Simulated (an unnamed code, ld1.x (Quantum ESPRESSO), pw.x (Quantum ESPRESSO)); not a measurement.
# Equation-of-state test of one TM potential (silicon (Si))

Si (Z = 14), norm-conserving Troullier–Martins (Kleinman–Bylander form), made with ld1.x (Quantum ESPRESSO) 7.5 (PBEsol, scalar-relativistic). Core [Ne], reference 3s2 3p2. Waves: 3p (bound): rc 1.45 bohr; 3s (bound): rc 1.30 bohr. Local part: the s channel. Core correction: none.

Crystal test: bcc Si in pw.x 7.5, no spin, 15³ k-points, Fermi–Dirac smearing 0.01 Ry, cutoffs 110/440 Ry. The reference is all-electron LAPW (unnamed code) with the same functional, mesh and smearing; V0 and B0 come from Birch–Murnaghan fits to the pressures at five volumes. Errors are pseudo minus all-electron; Δ is the rms difference of the E(V) curves that follow from these fits, minima aligned, over ±6 % about the mean V0. Mesh and smearing are coarse, so the numbers serve the comparison and aren't converged zero-temperature values; the lattice is a test structure that the element need not adopt.

All-electron: a0 = 3.056 Å (V0 = 14.27 Å³/atom), B0 = 101.5 GPa.

Task: How far does the potential miss the all-electron equation of state?

Result: mean pressure error (GPa): +12.73. The pressure does not cross zero within the volumes sampled, so no fit is given. This is a poor potential for the solid.

```csv
V (Å³/atom),P all-electron (GPa),P pseudo (GPa)
13.541,5.98,21.04
13.898,2.87,16.63
14.254,0.14,12.75
14.610,-2.26,9.32
14.967,-4.35,6.30
```

Task: At the middle volume, how do free energy and pressure move when the wave cutoff is lowered (ecutrho kept at four times it)?

Result:

| cutoff (Ry) | shift of F (meV/atom) | shift of P (GPa) |
| --- | --- | --- |
| 50 | +82.4 | -1.68 |
| 66 | +46.3 | -0.90 |
| 88 | +6.0 | -0.54 |

The run at the middle volume (120 k-points, 5 iterations) took about 7.2 s on one core of a shared host (AMD EPYC 9R45 96-Core Processor, 96 threads, 376 GiB, load 37).
